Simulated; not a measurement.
# Sb, simple cubic: geometry optimisation

Level of theory: DFT, BLYP, plane waves (420 eV) with PAW, scalar-relativistic. The PAW files were generated under PBE, with cores re-solved for the functional.

k-point mesh 10×10×10, Fermi-Dirac smearing 0.1 eV, no spin polarisation. Cell and atoms relax.

Starting structure:

```
CELL_PARAMETERS angstrom
3.08488 0.00000 0.00000
0.00000 3.08488 0.00000
0.00000 0.00000 3.08488
ATOMIC_POSITIONS crystal
Sb 0.00000 0.00000 0.00000
```

**Question.** The pressure at the start is 5.5 GPa. By how much does the volume change?

**Answer.** From 29.36 to 32.44 Å³ per atom, 10.5 %. The final cell has a = 3.189 Å.

**Question.** How much energy does the relaxation gain?

**Answer.** 48.3 meV per atom.

Timing: the BLYP relaxation behind this took 4.5 s of wall time on 2 threads (processor not recorded). The program was a development build.
